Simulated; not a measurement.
Si, fcc: geometry optimisation

Computed with DFT, RPBE, plane waves (420 eV) with PAW, scalar-relativistic. The PAW files were generated under PBE, with cores re-solved for the functional.

k-point mesh 14×14×14, Fermi-Dirac smearing 0.1 eV, no spin polarisation. Cell and atoms relax.

Starting structure:

```
Si
1.0
     0.00000    1.95811    1.95811
     1.95811    0.00000    1.95811
     1.95811    1.95811    0.00000
Si
1
Direct
  0.00000 0.00000 0.00000
```

What cell does the relaxation end in?

Fm-3m with a = 3.882 Å; 14.62 Å³ per atom against 15.02 at the start (-2.6 %).

How much energy does the relaxation gain?

2.5 meV per atom.

Cost: the RPBE relaxation behind this took 1.8 s (wall time) on 2 threads (processor not recorded). The program was a development build.
